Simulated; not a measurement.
MgTe (zincblende) was relaxed with r2SCAN, strained in 3 ways (changes of length per length), its atoms relaxed again with r2SCAN, and run with r2SCAN in a plane-wave code. These are computed values for a spin-unpolarised cell that may be hypothetical; none is a measurement.

Uniaxial -1.56 % along [111], other directions held. Input:
```yaml
crystal:
  lattice:
    - [-0.0336243601, 3.1994871835, 3.1994871835]
    - [3.1994871835, -0.0336243601, 3.1994871835]
    - [3.1994871835, 3.1994871835, -0.0336243601]
  atoms:
    - { symbol: Mg, position: [-0.0010268993, -0.0010268993, -0.0010268993] }
    - { symbol: Te, position: [0.2510268993, 0.2510268993, 0.2510268993] }
kpoints:
  mp_grid: { grid: [8, 8, 8] }
  band_path:
    path:
      - [0.0, 0.0, 0.0]
      - [-0.5, -0.5, 0.0]
      - [-0.375, -0.375, 0.25]
      - [-0.375, 0.0, 0.375]
      - [0.0, 0.0, 0.5]
      - [-0.5, -0.25, 0.25]
    npoints: 1
hamiltonian:
  xc: r2scan
scf:
  occupations: { method: fixed }
  n_extra_bands: 4
output:
  forces: true
  stress: true
  eigenvalues: true
```

Main results, then levels in eV from the Fermi energy at the points of the path (names of the unstrained zone, bands numbered from 0):
```
Crystal: 2 atoms, lattice volume = 66.537 Å³
Basis set: ecut = 500 eV, 1681 PW (Γ)
Symmetry: 6 space group operations
Space group: R3m (ITA 160)
k-points: 65 of 512 (time reversal used)
Free energy (F): -8923.347009 eV
Fermi energy:    4.252874 eV
--- Stress (GPa, compression-positive) ---
        0.589972       0.197548       0.197548
        0.197548       0.589972       0.197548
        0.197548       0.197548       0.589972
  P = ⅓ Tr σ = 0.5900 GPa (5.900 kbar)
```
```tsv
point	band_8	band_9	band_10	band_11	band_12	band_13	band_14	band_15
Γ	-35.840	-10.617	-0.098	-0.098	0.000	3.110	5.915	5.915
X	-35.839	-9.753	-3.150	-1.329	-1.239	3.139	3.997	10.444
U	-35.839	-9.764	-2.875	-2.052	-1.088	3.777	5.780	8.530
K	-35.839	-9.773	-2.887	-2.083	-1.006	3.867	5.630	8.494
L	-35.839	-9.982	-3.358	-0.503	-0.449	3.834	5.962	6.036
W	-35.839	-9.746	-2.755	-2.011	-1.549	4.891	6.268	6.777
```

With r2SCAN the gap is 3.11 eV and direct, at Γ. With the atoms held, the mean pressure is +0.59 GPa (compression positive).

Q: Epitaxial +2.26 % in the plane normal to [111], free normal strain -1.81 % gives these blocks instead:
```yaml
crystal:
  lattice:
    - [-0.0876819851, 3.2184978794, 3.2184978794]
    - [3.2184978794, -0.0876819851, 3.2184978794]
    - [3.2184978794, 3.2184978794, -0.0876819851]
  atoms:
    - { symbol: Mg, position: [-0.0024796849, -0.0024796849, -0.0024796849] }
    - { symbol: Te, position: [0.2524796849, 0.2524796849, 0.2524796849] }
```
What comes out?

A:
```
Crystal: 2 atoms, lattice volume = 69.403 Å³
Basis set: ecut = 500 eV, 1771 PW (Γ)
Symmetry: 6 space group operations
Space group: R3m (ITA 160)
k-points: 65 of 512 (time reversal used)
Free energy (F): -8923.335688 eV
Fermi energy:    3.941688 eV
--- Stress (GPa, compression-positive) ---
       -0.971178       0.501447       0.501447
        0.501447      -0.971178       0.501447
        0.501447       0.501447      -0.971178
  P = ⅓ Tr σ = -0.9712 GPa (-9.712 kbar)
```
```tsv
point	band_8	band_9	band_10	band_11	band_12	band_13	band_14	band_15
Γ	-35.902	-10.552	-0.221	-0.221	0.000	2.802	5.691	5.691
X	-35.902	-9.767	-3.099	-1.407	-1.188	3.082	3.913	9.905
U	-35.902	-9.771	-2.832	-1.994	-1.171	3.633	5.704	8.106
K	-35.902	-9.791	-2.861	-2.067	-0.975	3.861	5.335	8.116
L	-35.902	-9.986	-3.299	-0.570	-0.448	3.673	5.828	6.018
W	-35.902	-9.761	-2.733	-1.976	-1.539	4.765	5.956	6.569
```
r2SCAN gives a direct gap of 2.80 eV at Γ. With the atoms held, the mean pressure is -0.97 GPa (compression positive).

Epitaxial -0.71 % in the xy plane, free normal strain +0.91 %. These blocks change:
```yaml
crystal:
  lattice:
    - [0.0, 3.2101564516, 3.2626338887]
    - [3.2101564516, 0.0, 3.2626338887]
    - [3.2101564516, 3.2101564516, 0.0]
  atoms:
    - { symbol: Mg, position: [0.0, 0.0, 0.0] }
    - { symbol: Te, position: [0.25, 0.25, 0.25] }
```

```
Crystal: 2 atoms, lattice volume = 67.244 Å³
Basis set: ecut = 500 eV, 1727 PW (Γ)
Symmetry: 8 space group operations
Space group: I-4m2 (ITA 119)
k-points: 59 of 512 (time reversal used)
Free energy (F): -8923.349391 eV
Fermi energy:    4.101401 eV
--- Stress (GPa, compression-positive) ---
        0.269414       0.000000       0.000000
        0.000000       0.269414       0.000000
        0.000000       0.000000      -0.004883
  P = ⅓ Tr σ = 0.1780 GPa (1.780 kbar)
```
```tsv
point	band_8	band_9	band_10	band_11	band_12	band_13	band_14	band_15
Γ	-35.784	-10.529	-0.048	0.000	0.000	3.112	6.000	6.004
X	-35.783	-9.704	-3.111	-1.166	-1.166	3.239	4.111	10.504
U	-35.783	-9.711	-2.834	-1.980	-0.932	3.928	5.820	8.502
K	-35.784	-9.696	-2.785	-1.990	-1.009	3.852	5.686	8.493
L	-35.783	-9.901	-3.260	-0.483	-0.396	3.824	5.962	6.077
W	-35.783	-9.684	-2.684	-1.928	-1.476	4.978	6.306	6.881
```

r2SCAN gives a direct gap of 3.11 eV at Γ. The mean pressure at these positions is +0.18 GPa, compression counted positive.

Spin-orbit coupling is left out, which matters wherever the heavy atoms make up the band edges.

Timing: 3 timed runs behind this (r2SCAN single point; inputs of 2 atoms) needed 5.6 to 6.4 s of wall time each, on 4 threads (processor not recorded). The program was a development build.
